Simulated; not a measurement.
Computed with an electronic-structure code, DFT PBE, scalar-relativistic, plane waves, PAW. All cells share a 420 eV cutoff and Γ-centred k meshes spaced about 0.3 Å⁻¹ or finer (0.25 for metals, 2π included). No spin polarisation.

These are static total energies at zero pressure.

Compare these two cells of Si₆Ru, each relaxed at this level.

A.

```yaml
crystal:
  lattice:
    - [4.72568, 0.00000, 0.00000]
    - [-2.36284, 4.09256, 0.00000]
    - [0.00000, 0.00000, 5.70131]
  atoms:
    - { symbol: Si, position: [0.63215, 0.00000, 0.28751] }
    - { symbol: Si, position: [0.00000, 0.63215, 0.28751] }
    - { symbol: Si, position: [0.36785, 0.36785, 0.28751] }
    - { symbol: Si, position: [0.63215, 0.00000, 0.71249] }
    - { symbol: Si, position: [0.00000, 0.63215, 0.71249] }
    - { symbol: Si, position: [0.36785, 0.36785, 0.71249] }
    - { symbol: Ru, position: [0.00000, 0.00000, 0.00000] }
```

B.

```yaml
crystal:
  lattice:
    - [0.00000, 5.22994, 2.74565]
    - [3.62717, 0.00000, 2.74565]
    - [3.62717, 5.22994, 0.00000]
  atoms:
    - { symbol: Si, position: [0.13517, 0.51672, 0.11714] }
    - { symbol: Si, position: [0.51672, 0.13517, 0.23097] }
    - { symbol: Si, position: [0.76903, 0.88286, 0.48328] }
    - { symbol: Si, position: [0.88286, 0.76903, 0.86483] }
    - { symbol: Si, position: [0.61641, 0.28857, 0.71143] }
    - { symbol: Si, position: [0.28857, 0.61641, 0.38359] }
    - { symbol: Ru, position: [0.12869, 0.12869, 0.87131] }
```

**Question.** Which form is favoured at zero pressure, and by what margin per atom?

**Answer.** B is lower, by 18 meV/atom. A has space group P-62m (No. 189), 15.8 Å³/atom and no gap on its mesh; B has space group Fmm2 (No. 42), 14.9 Å³/atom and no gap. Counting Si atoms around Ru (those within 1.25 times the shortest such distance or 1.15 times the sum of covalent radii; a plus sign parts nearer from farther groups), A has Ru 6 and B has Ru 6+4. A holds Si–Si pairs (shortest 2.42 Å); B holds Si–Si nets (shortest 2.43 Å). The denser one is the lower, and pressure would at first widen the difference. Even the lower one lies +0.13 eV/atom against the reference forms of the elements (uncorrected), so neither is stable at this level. Both come from trial cells of a structure search, whose lowest cell (Pmm2, 16.5 Å³/atom) lies 146 meV/atom below the lower of the two.

The k mesh leaves some 4 meV/atom of noise in the energy of each metallic cell. Trial moments fell under 0.15 μB along the way in P-62m and Fmm2; another start might hold them. Cells relaxed within their symmetry can be saddle points. Some candidate types were left out of the draw beforehand, so a known form may be missing.

Wall-clock times, where recorded: PBE single point (2 runs, 7 atoms), 23 to 29 s each on one thread; PBE cell relaxation (3 runs, 7 to 14 atoms), 50 s to 3.7 min each on 1 to 4 threads. They ran on AMD EPYC 7R43 (Zen 3). Launch command of the longest: `dft run input.yaml --threads 1 --pin off --max-ram 2560MiB --backend cpu --events-out ev --progress --plain --runs-dir out`. The times give a sense of scale, and aren't a controlled comparison. The hosts were shared, so the times are rough. The program was a development build.
